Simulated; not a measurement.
Theory: DFT PBE, scalar-relativistic, plane waves, PAW. Settings: cutoff 420 eV, Γ-centred meshes spaced at most about 0.3 Å⁻¹, and about 0.25 Å⁻¹ or finer for metals (2π included), Gaussian smearing. No spin polarisation in the final relaxations.

Each of these unrelaxed guesses is relaxed in cell and atoms within its symmetry. A guess keeps its type if space group and coordination stay and the shape of the cell changes little (axis ratios within about 15 %, angles within 6°); the volume may change.

1. In3GaP4

```cif
data_structure
_symmetry_space_group_name_H-M 'P4/mmm'
_symmetry_Int_Tables_number 123
_cell_length_a 3.9567
_cell_length_b 3.9567
_cell_length_c 11.1913
_cell_angle_alpha 90.000
_cell_angle_beta 90.000
_cell_angle_gamma 90.000
_cell_volume 175.21
loop_
_atom_site_label
_atom_site_type_symbol
_atom_site_symmetry_multiplicity
_atom_site_Wyckoff_symbol
_atom_site_fract_x
_atom_site_fract_y
_atom_site_fract_z
_atom_site_occupancy
In1 In 2 g 0.00000 0.00000 0.75000 1
In2 In 1 d 0.50000 0.50000 0.50000 1
Ga1 Ga 1 c 0.50000 0.50000 0.00000 1
P1 P 1 a 0.00000 0.00000 0.00000 1
P2 P 2 h 0.50000 0.50000 0.25000 1
P3 P 1 b 0.00000 0.00000 0.50000 1
```

2. Ti2W

```cif
data_structure
_symmetry_space_group_name_H-M 'P-6m2'
_symmetry_Int_Tables_number 187
_cell_length_a 2.8013
_cell_length_b 2.8013
_cell_length_c 13.4964
_cell_angle_alpha 90.000
_cell_angle_beta 90.000
_cell_angle_gamma 120.000
_cell_volume 91.72
loop_
_atom_site_label
_atom_site_type_symbol
_atom_site_symmetry_multiplicity
_atom_site_Wyckoff_symbol
_atom_site_fract_x
_atom_site_fract_y
_atom_site_fract_z
_atom_site_occupancy
Ti1 Ti 1 b 0.00000 0.00000 0.50000 1
Ti2 Ti 1 c 0.33333 0.66667 0.00000 1
Ti3 Ti 2 h 0.33333 0.66667 0.33333 1
W1 W 2 g 0.00000 0.00000 0.83333 1
```

3. Hf2AlN3

```cif
data_structure
_symmetry_space_group_name_H-M 'P3m1'
_symmetry_Int_Tables_number 156
_cell_length_a 3.4320
_cell_length_b 3.4320
_cell_length_c 8.4066
_cell_angle_alpha 90.000
_cell_angle_beta 90.000
_cell_angle_gamma 120.000
_cell_volume 85.75
loop_
_atom_site_label
_atom_site_type_symbol
_atom_site_symmetry_multiplicity
_atom_site_Wyckoff_symbol
_atom_site_fract_x
_atom_site_fract_y
_atom_site_fract_z
_atom_site_occupancy
Hf1 Hf 1 b 0.33333 0.66667 0.00000 1
Hf2 Hf 1 c 0.66667 0.33333 0.33333 1
Al1 Al 1 a 0.00000 0.00000 0.66667 1
N1 N 1 b 0.33333 0.66667 0.75000 1
N2 N 1 a 0.00000 0.00000 0.41667 1
N3 N 1 c 0.66667 0.33333 0.08333 1
```

4. Li2Hf2O

```cif
data_structure
_symmetry_space_group_name_H-M 'P-3m1'
_symmetry_Int_Tables_number 164
_cell_length_a 3.7665
_cell_length_b 3.7665
_cell_length_c 6.2400
_cell_angle_alpha 90.000
_cell_angle_beta 90.000
_cell_angle_gamma 120.000
_cell_volume 76.66
loop_
_atom_site_label
_atom_site_type_symbol
_atom_site_symmetry_multiplicity
_atom_site_Wyckoff_symbol
_atom_site_fract_x
_atom_site_fract_y
_atom_site_fract_z
_atom_site_occupancy
Li1 Li 2 d 0.33333 0.66667 0.25712 1
Hf1 Hf 2 d 0.33333 0.66667 0.63206 1
O1 O 1 a 0.00000 0.00000 0.00000 1
```

Q: Which guesses survive the relaxation?

A: Guesses 1, 2 and 3 keep their type.

```csv
guess,kept,start group,end group,V start (Å³/atom),V end,"b/a and c/a, end over start",nearest neighbours start,nearest neighbours end
1,yes,P4/mmm,P4/mmm,21.9,20.3,"1.00, 1.00","Ga 6, In 6, P 6","Ga 6, In 6, P 6"
2,yes,P-6m2,P-6m2,15.3,16.8,"1.00, 1.06","Ti 12, W 12","Ti 12, W 12"
3,yes,P3m1,P3m1,14.3,13.6,"1.00, 1.01","Al 4, Hf 4, N 4","Al 4, Hf 4, N 4"
4,no,P-3m1,P-3m1,15.3,16.5,"1.00, 1.87","Hf 4, Li 4, O 6","Hf 9, Li 3, O 6"
```

Neighbours count within 15 % of an atom's shortest distance; end groups are read at 0.02 Å (0.05 Å in metals).

Spin–orbit coupling, which can matter for Hf and W, is left out. Cells relaxed within their symmetry can be saddle points.

Time and hardware: 4 of the runs behind this (PBE cell relaxation; inputs of 5 to 8 atoms) needed 1.9 to 8.5 min of wall time each, on one thread of AMD EPYC (Zen 3) or Intel Xeon at 2.5 GHz (Skylake/Cascade Lake). Launch command: `dft run input.yaml --threads 1 --pin off --max-ram 2560MiB --backend cpu --events-out ev --progress --plain --runs-dir out`. The hosts were shared with other jobs. The program was a development build.
